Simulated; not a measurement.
AlAs: one input, then a changed one

The cell is built from the wurtzite type as a first guess.

First run: DFT, PBE, PAW with the program's default frozen-core files, scalar-relativistic.

Command: `dft run input.yaml --threads 1 --pin off --max-ram 3072MiB --backend cpu --events-out ev --progress --plain --runs-dir out` The run took 44 s on 1 thread of Arm Neoverse V2, with other jobs on the host, peak memory 0.41 GiB.

```yaml
crystal:
  lattice:
    - [4.0957256628, 0.0, 0.0]
    - [-2.0478628314, 3.547002471, 0.0]
    - [0.0, 0.0, 6.6760328304]
  atoms:
    - { symbol: Al, position: [0.3333333333, 0.6666666667, 0.0] }
    - { symbol: Al, position: [0.6666666667, 0.3333333333, 0.5] }
    - { symbol: As, position: [0.3333333333, 0.6666666667, 0.376] }
    - { symbol: As, position: [0.6666666667, 0.3333333333, 0.876] }
kpoints:
  mp_grid: { grid: [12, 12, 6] }
scf:
  occupations: { method: fermi_dirac, width: 0.03 }
hamiltonian:
  xc: pbe
  pseudopotentials: { kind: paw }
output:
  forces: true
  stress: true
relax:
  f_tol: 0.005
  max_steps: 80
  cell: {}
```

Result: converged; relaxed volume 23.497 Å³/atom; 27 SCF iterations in all.

The input is then changed:

```diff
@@ -19,7 +19,13 @@
   forces: true
   stress: true
+  write_density: true
+  write_potential: true
+  elf: true
+  volumetric_format: npy
 relax:
   f_tol: 0.005
   max_steps: 80
   cell: {}
+basis:
+  ecutwfc: "36.7 Ry"
```

Question: What does the second run give?

Answer: It converged; energy at zero smearing -0.4 meV/atom from the first run; relaxed volume 23.495 Å³/atom; 27 SCF iterations in all.
